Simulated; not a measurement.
This MnF₂ structure is the end of a relaxation. The cell was found from a structure generator's guess, not taken from experiment.

Level of theory: DFT PBE, scalar-relativistic, plane waves, PAW. Cutoff 420 eV, Γ-centred mesh, Gaussian smearing, collinear spin.

```
CELL_PARAMETERS angstrom
0.00000 2.61798 2.61798
2.61798 0.00000 2.61798
2.61798 2.61798 0.00000
ATOMIC_POSITIONS crystal
Mn 0.00000 0.00000 0.00000
F 0.25000 0.25000 0.25000
F 0.75000 0.75000 0.75000
```

Formation energies are uncorrected and refer to the elements' standard structures at the same level (F₂ as a molecule).

Problem. Find its symmetry and describe it.

Solution. Fm-3m (No. 225), the fluorite type. Conventional cell: a = 5.236 Å. Around Mn lie 8 F at 2.27 Å; F has 4 Mn at 2.27 Å and 6 F at 2.62 Å.

Problem. How far does it lie from the elements in energy?

Solution. −2.255 eV/atom. A negative formation energy is needed for stability but isn't enough: competing phases decide.

Problem. Is it a metal?

Solution. No, the gap on the 10×10×10 mesh is 1.92 eV.

Problem. Which magnetic moments does it keep?

Solution. 1.67 μB per atom net, the space between the atoms included; by site: Mn 4.4 μB.

The last run used collinear spin, a 10×10×10 mesh for its 3-atom cell and Gaussian smearing of 0.02 eV. Kohn–Sham gaps at this level usually fall short of measured ones. No Hubbard U is applied to the 3d shell of Mn. The magnetic state reached may not be the lowest. A later test with randomly moved atoms came back to the same energy, though modes that don't fit the test's cell weren't probed.

Wall time of the runs with 3 atoms in the input, where recorded: PBE single point, 2.9 s; PBE cell relaxation, 10 s. They ran on one thread of Arm Neoverse V2. Launch command: `dft run input.yaml --threads 1 --pin off --max-ram 3072MiB --backend cpu --events-out ev --progress --plain --runs-dir out`. The times give a sense of scale, and aren't a controlled comparison. The hosts were shared, and the program was a development build.
